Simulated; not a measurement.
## Structure relaxation of WAu₂

Theory: DFT PBE, scalar-relativistic, plane waves, PAW. Cutoff 420 eV, Γ-centred k mesh, Gaussian smearing, no spin polarisation in the final step.

The start puts WAu₂ on the fluorite structure type (Fm-3m, No. 225), with W in place of Ca, Au in place of F, at a guessed volume.

```yaml
crystal:
  lattice:
    - [0.00000, 2.95739, 2.95739]
    - [2.95739, 0.00000, 2.95739]
    - [2.95739, 2.95739, 0.00000]
  atoms:
    - { symbol: W, position: [0.00000, 0.00000, 0.00000] }
    - { symbol: Au, position: [0.25000, 0.25000, 0.25000] }
    - { symbol: Au, position: [0.75000, 0.75000, 0.75000] }
```

Steps on the 6×6×6 mesh (3 atoms). 5 of 5 steps are shown, and the free energy counts from the last. Trial steps that were taken back and renewals of the plane-wave basis can be among the rows.

| step | ΔF (meV/atom) | V (Å³/atom) | P (GPa) |
| --- | --- | --- | --- |
| 1 | 313.7 | 17.24 | 38.59 |
| 2 | 5.4 | 19.89 | 3.47 |
| 3 | 1.4 | 20.20 | 0.92 |
| 4 | 1.1 | 20.31 | -0.01 |
| 5 | 0.0 | 20.31 | -0.01 |

A final relaxation ran on a 14×14×14 mesh. The relaxed crystal, Fm-3m (No. 225):

```cif
data_structure
_symmetry_space_group_name_H-M 'Fm-3m'
_symmetry_Int_Tables_number 225
_cell_length_a 6.2468
_cell_length_b 6.2468
_cell_length_c 6.2468
_cell_angle_alpha 90.000
_cell_angle_beta 90.000
_cell_angle_gamma 90.000
_cell_volume 243.77
loop_
_atom_site_label
_atom_site_type_symbol
_atom_site_symmetry_multiplicity
_atom_site_Wyckoff_symbol
_atom_site_fract_x
_atom_site_fract_y
_atom_site_fract_z
_atom_site_occupancy
W1 W 4 a 0.00000 0.00000 0.00000 1
Au1 Au 8 c 0.25000 0.75000 0.75000 1
```

```json
{"Volume per atom": "20.31 Å³", "Density": "15.74 g/cm³", "Energy over the elements": "0.87 eV/atom", "Gap on the 14×14×14 mesh": "0 eV (a metal)"}
```

Formation energies are uncorrected and refer to the elements' standard structures at the same level.

The final run used a 14×14×14 mesh on its 3-atom cell and 0.10 eV smearing. The k mesh leaves about 4 meV/atom of noise in metals. Spin–orbit coupling is left out.

A later test with randomly moved atoms came back to it.

Cost: 5 runs of about 9 core-minutes in all, on Arm Neoverse V2 (shared hosts).